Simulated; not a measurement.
# Mg2Ge: band gap under strain

How does strain move the band edges of Mg2Ge built on the antifluorite prototype, and do the functionals agree on it? States: -2.0 % biaxial strain in x and y, free along z; -1.0 % biaxial strain in x and y, free along z; +1.0 % biaxial strain in x and y, free along z.

Program: an electronic-structure code. PAW datasets, plane waves. (Simulation; spin polarisation is off.)

### 1 The structure to begin with

The unstrained cell was relaxed with r2SCAN; in each strained cell the atoms were relaxed again with r2SCAN. Names of k-points are those of the unstrained zone, where strain can split equivalent points. First state: -2.0 % biaxial strain in x and y, free along z.

It is tetragonal, I4/mmm (No. 139); conventional cell a = 4.412 Å, c = 6.412 Å, 20.80 Å³ an atom. Near Ge stand 8 Mg at 2.73 Å; near Mg stand 4 Ge at 2.73 Å and 4 Mg at 3.12 Å.

Structure file:

Space group I4/mmm (No. 139). a = 4.412 Å, b = 4.412 Å, c = 6.412 Å, α = 90.00°, β = 90.00°, γ = 90.00°
| atom | site | symmetry | x | y | z |
| --- | --- | --- | --- | --- | --- |
| Ge | 2a | 4/mmm | 0.0000 | 0.0000 | 0.0000 |
| Mg | 4d | -4m2 | 0.0000 | 0.5000 | 0.2500 |

From earlier runs on the unstrained cell: PBE 0.14 eV, r2SCAN 0.44 eV, HSE06 0.51 eV, r2SCAN+SOC 0.38 eV; a = 6.366 Å.

### 2 -2.0 % biaxial strain in x and y, free along z: PBE

Input file input.yaml:

```yaml
crystal:
  lattice:
    - [0.0, 3.1194392128, 3.2060588489]
    - [3.1194392128, 0.0, 3.2060588489]
    - [3.1194392128, 3.1194392128, 0.0]
  atoms:
    - { symbol: Ge, position: [0.0, 0.0, 0.0] }
    - { symbol: Mg, position: [0.25, 0.25, 0.25] }
    - { symbol: Mg, position: [0.75, 0.75, 0.75] }
kpoints:
  mp_grid: { grid: [8, 8, 8] }
  band_path:
    path:
      - [0.0, 0.0, 0.0]
      - [0.5, 0.0, 0.5]
      - [0.625, 0.25, 0.625]
      - [0.375, 0.375, 0.75]
      - [0.5, 0.5, 0.5]
      - [0.5, 0.25, 0.75]
      - [0.0, 0.5, 0.5]
    npoints: 1
hamiltonian:
  xc: pbe
scf:
  occupations: { method: fermi_dirac, width: 0.02 }
  n_extra_bands: 4
output:
  forces: true
  stress: true
  eigenvalues: true
  write_density: true
  write_potential: true
  elf: true
  volumetric_format: npy
```

Launch:

```console
$ dft run input.yaml --threads 2 --pin off --max-ram 29491MiB --backend cpu --events-out ev --progress --plain --runs-dir out
```

Further steps of the session: -2.0 % biaxial strain in x and y, free along z: r2SCAN; -2.0 % biaxial strain in x and y, free along z: HSE06; -2.0 % biaxial strain in x and y, free along z: r2SCAN+SOC; -1.0 % biaxial strain in x and y, free along z: PBE; -1.0 % biaxial strain in x and y, free along z: r2SCAN; -1.0 % biaxial strain in x and y, free along z: HSE06; -1.0 % biaxial strain in x and y, free along z: r2SCAN+SOC; +1.0 % biaxial strain in x and y, free along z: PBE; +1.0 % biaxial strain in x and y, free along z: r2SCAN; +1.0 % biaxial strain in x and y, free along z: HSE06; +1.0 % biaxial strain in x and y, free along z: r2SCAN+SOC.

Before running it: what results should come out?

**Answer**, as computed:

Least gap in eV (negative: overlap), with the change from the unstrained cell in brackets:

| state | volume change (%) | PBE | r2SCAN | HSE06 |
| --- | --- | --- | --- | --- |
| -2.0 % biaxial strain in x and y, free along z | -3.3 | 0.03 (-0.11) | 0.32 (-0.12) | 0.40 (-0.11) |
| -1.0 % biaxial strain in x and y, free along z | -1.7 | 0.09 (-0.05) | 0.38 (-0.06) | 0.46 (-0.05) |
| +1.0 % biaxial strain in x and y, free along z | +1.6 | 0.08 (-0.06) | 0.37 (-0.07) | 0.44 (-0.07) |

The largest move of the HSE06 gap in the table is -0.111 eV, under -2.0 % biaxial strain in x and y, free along z. PBE and HSE06 differ by 0.37 eV on the unstrained gap, and by at most 0.01 eV on its change: the two disagree on the size of the gap but agree on its response to strain.

Time and hardware: 16 timed runs behind this (inputs of 3 atoms) needed 1.2 s to 1.7 min of wall time each (median 6.4 s), on 2 threads of AMD EPYC 7R13 (Zen 3), plus one NVIDIA H100 GPU for 8 of the runs. For example: PBE single point (4 runs), 1.2 to 2 s each on 2 threads; r2SCAN single point (4 runs), 2.7 to 4.7 s each on 2 threads; HSE06 single point (4 runs), 30 s to 1.7 min each on one NVIDIA H100 GPU, with 2 threads. This isn't a like-for-like benchmark. The hosts were shared, and the program was a development build.
